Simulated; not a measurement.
input.yaml

```yaml
crystal:
  lattice:
    - [2.8411095787, 0.0, 0.0]
    - [-1.4205547894, 2.46047307, 0.0]
    - [0.0, 0.0, 4.4938256552]
  atoms:
    - { symbol: Ga, position: [0.3333333333, 0.6666666667, 0.25] }
    - { symbol: Ga, position: [0.6666666667, 0.3333333333, 0.75] }
hamiltonian:
  xc: pbesol
  pseudopotentials:
    kind: paw
    paw:
      Ga: "pseudopotentials/Ga.paw"
basis:
  ecutwfc: 420
  fft_grid_basis: typed
kpoints:
  mp_grid: { grid: [14, 14, 8], shift: [0, 0, 0] }
magnetization:
  spin_polarized: false
scf:
  occupations: { method: fermi_dirac, width: 0.1 }
  lower_state_search: "off"
output:
  stress: true
```

Terminal output

```
Warning: the record states the generating functional pbe (its physics header spells it `PBE`), which answers neither for hamiltonian.xc's functional nor for the pbesol family's — results may be inconsistent (PPs are generated against a specific XC)
Engine: dft, aarch64-unknown-linux-gnu
Pseudopotentials: kind: paw
Pseudopotential: Ga, paw, valence charge 13, recommended cutoff 420 eV (normal) 
Functional definition: PBEsol
  exchange = pbesol_x
  correlation = pbesol_c
Crystal: 2 atoms, lattice volume = 31.414 Å³
Basis set: ecut = 420 eV, 615 PW (Γ)
Bands: 17, of which v1, the nominal top of the filled ones, is band 13 counted from 1 (12 counted from 0)
Symmetry: 24 space group operations
Space group: P63/mmc (ITA 194), of the structure as read, at distance tolerance 3.2e-5 Å
k-points: 120 of 1568
Non-local potential: Ga, projectors of the file, l = 0: 2, l = 1: 2, l = 2: 3, l = 3: 1
PAW form: soft (Blöchl's): semilocal exchange-correlation on the pseudo side does not see the compensation charge
PAW frozen core: Ga, regenerated for the run's functional, and the local potential with it (the file was generated under x = pbe(κ = 0.804, μ = 0.2195149727645171), c = pbe(β = 0.06672455060314922))
PAW one-centre angular grid: Ga, 590 points (default); XC on 64 Gauss nodes
Initial density: superposition of atomic densities (neutral atoms: chi_scale 0, normalization atom), corrected by the library's trained network
Initial wavefunctions: pseudopotential atomic-orbital guess
Functional: x = pbesol(κ = 0.804, μ = 0.12345679012345678), c = pbesol(β = 0.046)
SCF iter   1: F=—  HF=-7486.222190 eV  |F-HF|=—  |Δ(HF+E_count)|=         —  Δρ=3.35e-3  dr2=1.61e-3  ethr=1.77e-3  ⟨swp⟩=5.1  Hψ=9009  notcnv=0
SCF iter   2: F=—  HF=-7486.220891 eV  |F-HF|=—  |Δ(HF+E_count)|=   1.30e-3  Δρ=1.54e-3  dr2=4.45e-4  ethr=6.19e-6  ⟨swp⟩=2.0  Hψ=4441  notcnv=0
SCF iter   3: F=—  HF=-7486.220789 eV  |F-HF|=—  |Δ(HF+E_count)|=   1.03e-4  Δρ=5.17e-4  dr2=4.18e-5  ethr=1.71e-6  ⟨swp⟩=1.1  Hψ=2040  notcnv=0
SCF iter   4: F=—  HF=-7486.220778 eV  |F-HF|=—  |Δ(HF+E_count)|=   1.03e-5  Δρ=5.39e-5  dr2=2.95e-7  ethr=1.61e-7  ⟨swp⟩=2.8  Hψ=3612  notcnv=0  defer=1
iter 5 did not close the SCF: its close was put off for the readings that it lacked (scf_convergence_deferred on its scf_iter line)
SCF iter   5: F=-7486.220779 eV  HF=-7486.220779 eV  |F-HF|=2.49e-8  |Δ(HF+E_count)|=   3.09e-7  Δρ=1.06e-5  dr2=9.30e-9  ethr=1.14e-9  ⟨swp⟩=2.0  Hψ=3540  notcnv=0
SCF iter   6: F=-7486.220779 eV  HF=-7486.220779 eV  |F-HF|=3.10e-9  |Δ(HF+E_count)|=   3.95e-8  Δρ=5.14e-6  dr2=3.73e-9  ethr=3.58e-11  ⟨swp⟩=2.0  Hψ=7319  notcnv=0
SCF 1 converged in 6 iterations: F = -7486.220779 eV  dr2 = 3.73e-9
SCF converged after 6 iterations
Free energy (F): -7486.220779 eV
Harris-Foulkes:  -7486.220779 eV  (|F-HF|=3.10e-9)
Internal energy: -7486.192053 eV  (E = F + TS)
E sigma→0 (E₀):  -7486.206416 eV
Entropy (-TS):   -0.028726 eV (-14.363 meV/atom)
Fermi energy:    12.299548 eV
--- Per-component energies (eV) ---
  E_band       = -10.033344
  E_kinetic    = 233.913092
  E_local      = -3300.596615  (includes V_loc(G=0)·N_el)
  E_nonlocal   = 847.005515
  E_hartree    = 1570.079404
  E_xc         = -140.252346
  E_vxc        = -120.000075  (∫ρ·V_xc dr)
  E_paw        = -3892.004566  (= ΣΔE_a)
  E_vpaw       = -810.509048  (= ΣTr[D̂ρ^β])
  E_aug_tail   = -0.000198  (compensation charges beyond the density's cutoff)
  E_ewald      = -2806.062294
  E_core_change = 1.725956  (= ΣΔE_core)
  E_smearing   = -0.028726  (= −TS)
  E_closure    = -0.000000  (closes the sum)
  Σ components = -7486.220779   (vs F -7486.220779, Δ=0.00e0)
--- Stress (GPa, compression-positive) ---
       10.098030       0.000000       0.000000
        0.000000      10.098030       0.000000
        0.000000       0.000000      11.221608
  P = ⅓ Tr σ = 10.4726 GPa (104.726 kbar)
```

Run time: the PBEsol equation of state behind this (2 atoms in its input) took 1.5 s on 2 threads (processor not recorded). The program was a development build.
